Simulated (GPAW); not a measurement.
# AlCu (I-4m2) in GPAW: further runs

The runs below take AlCu through single point, with PBE.

Everything below comes from runs of GPAW 26.7.0. Logs are shortened: lines on timing, memory, paths and dates and some standing lists are left out, and cuts for length are marked. The log counts tension as positive stress, the text compression.

## Step 1: The cell of the first run

It takes space group I-4m2 (No. 119, tetragonal). The conventional cell has a = 3.160 Å, b = 3.160 Å, c = 4.514 Å, α = 90.00°, β = 90.00°, γ = 90.00°. Around Al (site symmetry -4m2) lie 4 Cu at 1.94 Å. Cu (site symmetry -4m2) has 4 Al at 1.94 Å as nearest neighbours.

The cell was built by a generator and needn't be a form met in nature.

## Step 2: Single point, PBE (strain = -0.01)

run.py

```python
from ase.dft.bandgap import bandgap
from ase.io import read, write
from ase.units import GPa
from gpaw import GPAW, PW

atoms = read('POSCAR')

calc = GPAW(mode=PW(600),
            xc='PBE',
            kpts={'size': (10, 10, 10), 'gamma': True},
            occupations={'name': 'fermi-dirac', 'width': 0.05},
            nbands=17,
            convergence={'density': 1e-05, 'energy': 1e-05},
            maxiter=150,
            txt='gpaw.txt')
atoms.calc = calc
energy = atoms.get_potential_energy()
forces = atoms.get_forces()
stress = atoms.get_stress()
calc.write('gs.gpw')
write('result.traj', atoms)
print(f'Energy: {energy:.6f} eV')
print('Forces (eV/A):')
print(forces.round(4))
print('Stress (GPa):', (stress / GPa).round(3))
print('Fermi level:', round(calc.get_fermi_level(), 4), 'eV')
print(f'Gap: {bandgap(calc)[0]:.4f} eV, direct: {bandgap(calc, direct=True)[0]:.4f} eV')
```

POSCAR

```
AlCu
1.0
    0.0000000000      2.2341996072      2.2567672800
    2.2341996072      0.0000000000      2.2567672800
    2.2341996072      2.2341996072      0.0000000000
Al Cu
1 1
Direct
    0.7500000000      0.7500000000      0.7500000000
    0.0000000000      0.0000000000      0.0000000000
```

Potentials or basis: GPAW PAW data sets (gpaw-data 1.2.1), pw.

Run with:

```bash
> OMP_NUM_THREADS=1 python run.py
```

gpaw.txt:

```text
__  _  _
 | _ |_)|_||  |
 |__||  | ||/\| - 26.7.0

Input parameters:
  mode=PW(ecut=600.0),
  convergence={'density': 1e-05, 'energy': 1e-05},
  kpts=MonkhorstPack(size=(10, 10, 10), gamma=True),
  maxiter=150,
  nbands=17,
  occupations=Occupations(name='fermi-dirac', width=0.05),
  xc=XC(name='PBE')

Diagonalizing LCAO Hamiltonian
Converting LCAO to pw mode

                  Al

       Cu

Atoms  # Å, Bohr magnetons
|   | symbol |        x |        y |        z |    initial magnetic moments |
|---|--------|----------|----------|----------|-----------------------------|
| 0 |     Al | 3.351299 | 3.351299 | 3.385151 | ( 0.0000,  0.0000,  0.0000) |
| 1 |     Cu | 0.000000 | 0.000000 | 0.000000 | ( 0.0000,  0.0000,  0.0000) |

Unit cell  # Å
| periodic |        x |        y |        z |  lengths |    angles |
|----------|----------|----------|----------|----------|-----------|
|      yes | 0.000000 | 2.234200 | 2.256767 | 3.175633 | 60.166506 |
|      yes | 2.234200 | 0.000000 | 2.256767 | 3.175633 | 60.166506 |
|      yes | 2.234200 | 2.234200 | 0.000000 | 3.159635 | 59.666988 |

Number of symmetries: 8
Symmetry operations  # r_c * U_cc + t_c -> r_c
|   | kind |            matrix            |
|---|------|------------------------------|
| 0 |  E   |  1, 0, 0,  0, 1, 0,  0, 0, 1 |
| 1 |  σ   |  1, 0,-1,  0, 1,-1,  0, 0,-1 |
| 2 |  σ   |  0, 1, 0,  1, 0, 0,  0, 0, 1 |
| 3 |  C2  |  0, 1,-1,  1, 0,-1,  0, 0,-1 |
| 4 |  C2  |  0,-1, 1,  0,-1, 0,  1,-1, 0 |
| 5 |  S4  |  0,-1, 0,  0,-1, 1,  1,-1, 0 |
| 6 |  S4  | -1, 0, 1, -1, 0, 0, -1, 1, 0 |
| 7 |  C2  | -1, 0, 0, -1, 0, 1, -1, 1, 0 |

BZ-sampling:
  Number of BZ points: 1000
  Number of IBZ points: 102

  Monkhorst-Pack size: [10, 10, 10]
  Monkhorst-Pack shift: [0.05, 0.05, 0.05]

K-points  # in reciprocal-cell coordinates
|     |                                coordinates |     weight |
|-----|--------------------------------------------|------------|
|   0 | (  0.00000000,   0.00000000,   0.00000000) | 0.00100000 |
|   1 | (  0.10000000,   0.00000000,   0.10000000) | 0.00400000 |
|   2 | (  0.10000000,   0.10000000,   0.00000000) | 0.00200000 |
|   3 | (  0.10000000,   0.10000000,   0.10000000) | 0.00800000 |
|   4 | (  0.10000000,   0.10000000,   0.20000000) | 0.00400000 |
|   5 | (  0.20000000,   0.00000000,   0.20000000) | 0.00400000 |
|   6 | (  0.20000000,   0.10000000,   0.10000000) | 0.00800000 |
|   7 | (  0.20000000,   0.10000000,   0.20000000) | 0.01600000 |
|   8 | (  0.20000000,   0.10000000,   0.30000000) | 0.00800000 |
|   9 | (  0.20000000,   0.20000000,   0.00000000) | 0.00200000 |
| ... |                                            |            |
| 101 | (  0.50000000,   0.50000000,   0.50000000) | 0.00400000 |

Plane wave coefficients: 765
Cutoff: 600.0 eV

Spin-components: 1 (collinear spins)
Bands:           17
Projectors:      11
Spin-degeneracy: 2
Datatype:        complex128

Parallelization:
  kpt:    1
  domain: 1
  band:   1

Density:
  Valence electrons: 14.0
  Components: 1
  Grid points: [18 18 18]
  Charge: 0.0  # |e|

Potential:
  Grid points: [18 18 18]

species:
  Al:
    name:    Aluminium
    Z:       13.0
    valence: 3
    core:    10
    charge:  0.0  # [|e|]
    compensation charges:
      type: gauss
      rc: 0.34  # [Å]
      lmax: 2
    cutoffs:
      filter: 1.91  # [Å]
      core: 2.36  # [Å]
    projectors
    | kind |    occ | energy [eV] | rcut [Å] |
    |------|--------|-------------|----------|
    |   3s |  2.000 |      -7.753 |    1.085 |
    |   3p |  1.000 |      -2.712 |    1.085 |
    |    s |        |      19.459 |    1.085 |
    |    p |        |      24.499 |    1.085 |
    |    d |        |       0.000 |    1.085 |

    Using partial waves for Al as LCAO basis

  Cu:
    name:    Copper
    Z:       29.0
    valence: 11
    core:    18
    charge:  0.0  # [|e|]
    compensation charges:
      type: gauss
      rc: 0.33  # [Å]
      lmax: 2
    cutoffs:
      filter: 2.06  # [Å]
      core: 2.43  # [Å]
    projectors
    | kind |    occ | energy [eV] | rcut [Å] |
    |------|--------|-------------|----------|
    |   4s |  1.000 |      -4.609 |    1.164 |
    |   4p |  0.000 |      -0.698 |    1.164 |
    |   3d | 10.000 |      -5.039 |    1.058 |
    |    s |        |      22.603 |    1.164 |
    |    p |        |      26.513 |    1.164 |
    |    d |        |      22.172 |    1.058 |

    Using partial waves for Cu as LCAO basis

Reference energy: -51624.875106  # eV

eigensolver:
  PPCG
  Converge bands: occupied
  niter=2

density mixing:
  MSR1-Mixer
  Pratt-step length: 0.05
  Maximum mixing coefficient: 0.75
  Old densities: 10
  SVD Regularization: 0.005
  Good broyden scale: 1.0
  Trust region scale: 1.0
  Backstep threshold: 4.0
  History deletion threshold: 6.0
  Fourier metric: weight=20.0, sigma=0.015

occupation numbers:
  Fermi-Dirac:
    width: 0.0500  # eV

poisson solver:
  ecut: 4800.0  # eV

xc functional:
  name: PBE with 2 nearest neighbor stencil

convergence criteria:
[... 6 lines left out ...]
|iter     | |      energy | eigst |  dens |
|---------|-|-------------|-------|-------|
|iter:   1| |   -3.317468 | +0.42 |       |
|iter:   2| |   -2.587037 | -2.04 | -0.86 |
|iter:   3| |   -1.716144 | -1.52 | -0.98 |
|iter:   4| |   -1.656380 | -2.70 | -1.49 |
|iter:   5| |   -1.630569 | -2.17 | -1.71 |
|iter:   6| |   -1.631021 | -4.45 | -2.75 |
|iter:   7| |   -1.631046 | -4.60 | -3.00 |
|iter:   8| |   -1.631041c| -6.52 | -3.54 |
|iter:   9| |   -1.631040c| -6.89 | -3.82 |
|iter:  10| |   -1.631040c| -8.63c| -4.57 |
|iter:  11| |   -1.631040c| -7.53c| -4.93 |
|iter:  12| |   -1.631040c| -9.14c| -5.85c|

Converged in 12 steps
Energy contributions relative to reference atoms: (reference = -51624.875106)

Energy contributions:
  Kinetic:          53.439555
  Coulomb:         -40.408498
  Zero:              0.063137
  External:          0.000000
  Xc:              -14.721879
  Entropy:          -0.006708
  Spinorbit:         0.000000
  ----------------------------
  Free energy:      -1.634394
  Extrapolated:     -1.631040

dipole moment: (-6.989931, -6.989931, -7.060536)  # |e|*Ang

Fermi level: 10.485
Eigenvalues  # (at kpt = [0.000, 0.000, 0.000])
| band index |      eig [eV] | occ [0-2] |
|------------|---------------|-----------|
|          0 |        -1.757 |     2.000 |
|          1 |         4.072 |     2.000 |
|          2 |         4.080 |     2.000 |
|          3 |         4.080 |     2.000 |
|          4 |         4.646 |     2.000 |
|          5 |         4.684 |     2.000 |
|          6 |        17.973 |     0.000 |
|          7 |        18.031 |     0.000 |
|          8 |        18.031 |     0.000 |
|          9 |        20.768 |     0.000 |
|         10 |        20.775 |     0.000 |
|         11 |        20.775 |     0.000 |
|         12 |        25.330 |     0.000 |
|         13 |        25.819 |     0.000 |
|        ... |               |           |
|         16 |        27.615 |     0.000 |

No gap
No difference between direct/indirect transitions

Forces  # eV/Ang
|       x |        y |        z |
|---------|----------|----------|
| 0.00000 |  0.00000 | -0.00000 |  # Al   0
| 0.00000 | -0.00000 |  0.00000 |  # Cu   1

Stress tensor  # eV/Ang^3
|         x |         y |         z |
|-----------|-----------|-----------|
| -0.777349 |  0.000000 |  0.000000 |
|  0.000000 | -0.777349 |  0.000000 |
|  0.000000 |  0.000000 | -0.802002 |

# Writing to gs.gpw (mode='')
```

stdout:

```text
Energy: -1.631040 eV
Forces (eV/A):
[[ 0.  0. -0.]
 [ 0. -0.  0.]]
Stress (GPa): [-124.545 -124.545 -128.495    0.       0.       0.   ]
Fermi level: 10.4849 eV
Gap: 0.0000 eV, direct: 0.0000 eV
```

It took 29 s on 1 thread of Arm Neoverse V2, shared host; peak memory 0.16 GiB.

What came out:

```yaml
Free_energy: -1.6344 eV
Pressure: 125.9 GPa
Band_gap_on_the_k_mesh: none (metal or under the smearing width)
```

Caveat: with these Cu and Au data sets, volumes or pressures lay over 1.5 % or 2 GPa off other programs in two to four cells of ten; the density grid can change from cell to cell, which puts small steps into energies and stress; the cell as given lies far from equilibrium.

## Step 3: Single point, PBE (strain = -0.04)

run.py is that of step 2.

POSCAR

```
AlCu
1.0
    0.0000000000      2.1664965888      2.2567672800
    2.1664965888      0.0000000000      2.2567672800
    2.1664965888      2.1664965888      0.0000000000
Al Cu
1 1
Direct
    0.7500000000      0.7500000000      0.7500000000
    0.0000000000      0.0000000000      0.0000000000
```

Potentials or basis: GPAW PAW data sets (gpaw-data 1.2.1), pw.

Run with:

```bash
> OMP_NUM_THREADS=1 python run.py
```

gpaw.txt:

```text
__  _  _
 | _ |_)|_||  |
 |__||  | ||/\| - 26.7.0

Input parameters:
  mode=PW(ecut=600.0),
  convergence={'density': 1e-05, 'energy': 1e-05},
  kpts=MonkhorstPack(size=(10, 10, 10), gamma=True),
  maxiter=150,
  nbands=17,
  occupations=Occupations(name='fermi-dirac', width=0.05),
  xc=XC(name='PBE')

Diagonalizing LCAO Hamiltonian
Converting LCAO to pw mode

                 Al

       Cu

Atoms  # Å, Bohr magnetons
|   | symbol |        x |        y |        z |    initial magnetic moments |
|---|--------|----------|----------|----------|-----------------------------|
| 0 |     Al | 3.249745 | 3.249745 | 3.385151 | ( 0.0000,  0.0000,  0.0000) |
| 1 |     Cu | 0.000000 | 0.000000 | 0.000000 | ( 0.0000,  0.0000,  0.0000) |

Unit cell  # Å
| periodic |        x |        y |        z |  lengths |    angles |
|----------|----------|----------|----------|----------|-----------|
|      yes | 0.000000 | 2.166497 | 2.256767 | 3.128371 | 60.679532 |
|      yes | 2.166497 | 0.000000 | 2.256767 | 3.128371 | 60.679532 |
|      yes | 2.166497 | 2.166497 | 0.000000 | 3.063889 | 58.640936 |

Number of symmetries: 8
Symmetry operations  # r_c * U_cc + t_c -> r_c
|   | kind |            matrix            |
|---|------|------------------------------|
| 0 |  E   |  1, 0, 0,  0, 1, 0,  0, 0, 1 |
| 1 |  σ   |  1, 0,-1,  0, 1,-1,  0, 0,-1 |
| 2 |  σ   |  0, 1, 0,  1, 0, 0,  0, 0, 1 |
| 3 |  C2  |  0, 1,-1,  1, 0,-1,  0, 0,-1 |
| 4 |  C2  |  0,-1, 1,  0,-1, 0,  1,-1, 0 |
| 5 |  S4  |  0,-1, 0,  0,-1, 1,  1,-1, 0 |
| 6 |  S4  | -1, 0, 1, -1, 0, 0, -1, 1, 0 |
| 7 |  C2  | -1, 0, 0, -1, 0, 1, -1, 1, 0 |

BZ-sampling:
  Number of BZ points: 1000
  Number of IBZ points: 102

  Monkhorst-Pack size: [10, 10, 10]
  Monkhorst-Pack shift: [0.05, 0.05, 0.05]

K-points  # in reciprocal-cell coordinates
|     |                                coordinates |     weight |
|-----|--------------------------------------------|------------|
|   0 | (  0.00000000,   0.00000000,   0.00000000) | 0.00100000 |
|   1 | (  0.10000000,   0.00000000,   0.10000000) | 0.00400000 |
|   2 | (  0.10000000,   0.10000000,   0.00000000) | 0.00200000 |
|   3 | (  0.10000000,   0.10000000,   0.10000000) | 0.00800000 |
|   4 | (  0.10000000,   0.10000000,   0.20000000) | 0.00400000 |
|   5 | (  0.20000000,   0.00000000,   0.20000000) | 0.00400000 |
|   6 | (  0.20000000,   0.10000000,   0.10000000) | 0.00800000 |
|   7 | (  0.20000000,   0.10000000,   0.20000000) | 0.01600000 |
|   8 | (  0.20000000,   0.10000000,   0.30000000) | 0.00800000 |
|   9 | (  0.20000000,   0.20000000,   0.00000000) | 0.00200000 |
| ... |                                            |            |
| 101 | (  0.50000000,   0.50000000,   0.50000000) | 0.00400000 |

Plane wave coefficients: 718
Cutoff: 600.0 eV

Spin-components: 1 (collinear spins)
Bands:           17
Projectors:      11
Spin-degeneracy: 2
Datatype:        complex128

Parallelization:
  kpt:    1
  domain: 1
  band:   1

Density:
  Valence electrons: 14.0
  Components: 1
  Grid points: [18 18 18]
  Charge: 0.0  # |e|

Potential:
  Grid points: [18 18 18]

species:
  Al:
    name:    Aluminium
    Z:       13.0
    valence: 3
    core:    10
    charge:  0.0  # [|e|]
    compensation charges:
      type: gauss
      rc: 0.34  # [Å]
      lmax: 2
    cutoffs:
      filter: 1.91  # [Å]
      core: 2.36  # [Å]
    projectors
    | kind |    occ | energy [eV] | rcut [Å] |
    |------|--------|-------------|----------|
    |   3s |  2.000 |      -7.753 |    1.085 |
    |   3p |  1.000 |      -2.712 |    1.085 |
    |    s |        |      19.459 |    1.085 |
    |    p |        |      24.499 |    1.085 |
    |    d |        |       0.000 |    1.085 |

    Using partial waves for Al as LCAO basis

  Cu:
    name:    Copper
    Z:       29.0
    valence: 11
    core:    18
    charge:  0.0  # [|e|]
    compensation charges:
      type: gauss
      rc: 0.33  # [Å]
      lmax: 2
    cutoffs:
      filter: 2.06  # [Å]
      core: 2.43  # [Å]
    projectors
    | kind |    occ | energy [eV] | rcut [Å] |
    |------|--------|-------------|----------|
    |   4s |  1.000 |      -4.609 |    1.164 |
    |   4p |  0.000 |      -0.698 |    1.164 |
    |   3d | 10.000 |      -5.039 |    1.058 |
    |    s |        |      22.603 |    1.164 |
    |    p |        |      26.513 |    1.164 |
    |    d |        |      22.172 |    1.058 |

    Using partial waves for Cu as LCAO basis

Reference energy: -51624.875106  # eV

eigensolver:
  PPCG
  Converge bands: occupied
  niter=2

density mixing:
  MSR1-Mixer
  Pratt-step length: 0.05
  Maximum mixing coefficient: 0.75
  Old densities: 10
  SVD Regularization: 0.005
  Good broyden scale: 1.0
  Trust region scale: 1.0
  Backstep threshold: 4.0
  History deletion threshold: 6.0
  Fourier metric: weight=20.0, sigma=0.015

occupation numbers:
  Fermi-Dirac:
    width: 0.0500  # eV

poisson solver:
  ecut: 4800.0  # eV

xc functional:
  name: PBE with 2 nearest neighbor stencil

convergence criteria:
[... 6 lines left out ...]
|iter     | |      energy | eigst |  dens |
|---------|-|-------------|-------|-------|
|iter:   1| |   -2.140517 | +0.44 |       |
|iter:   2| |   -1.458065 | -2.09 | -0.87 |
|iter:   3| |   -0.569679 | -1.53 | -0.99 |
|iter:   4| |   -0.503671 | -2.58 | -1.50 |
|iter:   5| |   -0.477332 | -2.12 | -1.72 |
|iter:   6| |   -0.477890 | -4.35 | -2.75 |
|iter:   7| |   -0.477900 | -4.53 | -2.97 |
|iter:   8| |   -0.477893c| -6.34 | -3.49 |
|iter:   9| |   -0.477891c| -6.86 | -3.81 |
|iter:  10| |   -0.477891c| -8.62c| -4.60 |
|iter:  11| |   -0.477891c| -7.69c| -5.01c|

Converged in 11 steps
Energy contributions relative to reference atoms: (reference = -51624.875106)

Energy contributions:
  Kinetic:          64.977223
  Coulomb:         -49.194556
  Zero:              0.062310
  External:          0.000000
  Xc:              -16.320411
  Entropy:          -0.004916
  Spinorbit:         0.000000
  ----------------------------
  Free energy:      -0.480349
  Extrapolated:     -0.477891

dipole moment: (-6.733169, -6.733169, -7.013718)  # |e|*Ang

Fermi level: 11.417
Eigenvalues  # (at kpt = [0.000, 0.000, 0.000])
| band index |      eig [eV] | occ [0-2] |
|------------|---------------|-----------|
|          0 |        -1.360 |     2.000 |
|          1 |         4.610 |     2.000 |
|          2 |         4.644 |     2.000 |
|          3 |         4.644 |     2.000 |
|          4 |         5.141 |     2.000 |
|          5 |         5.322 |     2.000 |
|          6 |        18.963 |     0.000 |
|          7 |        19.223 |     0.000 |
|          8 |        19.223 |     0.000 |
|          9 |        22.223 |     0.000 |
|         10 |        22.258 |     0.000 |
|         11 |        22.258 |     0.000 |
|         12 |        26.244 |     0.000 |
|         13 |        27.207 |     0.000 |
|        ... |               |           |
|         16 |        28.022 |     0.000 |

No gap
No difference between direct/indirect transitions

Forces  # eV/Ang
|        x |       y |        z |
|----------|---------|----------|
| -0.00000 | 0.00000 |  0.00000 |  # Al   0
|  0.00000 | 0.00000 | -0.00000 |  # Cu   1

Stress tensor  # eV/Ang^3
|         x |         y |         z |
|-----------|-----------|-----------|
| -0.944772 |  0.000000 | -0.000000 |
|  0.000000 | -0.944772 |  0.000000 |
| -0.000000 |  0.000000 | -1.032754 |

# Writing to gs.gpw (mode='')
```

Run time: 26 s. Hardware: 1 thread of Arm Neoverse V2, shared host; peak memory 0.18 GiB.

Results:

| Item | Value |
| --- | --- |
| Free energy | -0.4803 eV |
| Pressure | 156.1 GPa |
| Band gap on the k mesh | none (metal or under the smearing width) |

Caveat: with these Cu and Au data sets, volumes or pressures lay over 1.5 % or 2 GPa off other programs in two to four cells of ten; the density grid can change from cell to cell, which puts small steps into energies and stress; the cell as given lies far from equilibrium.
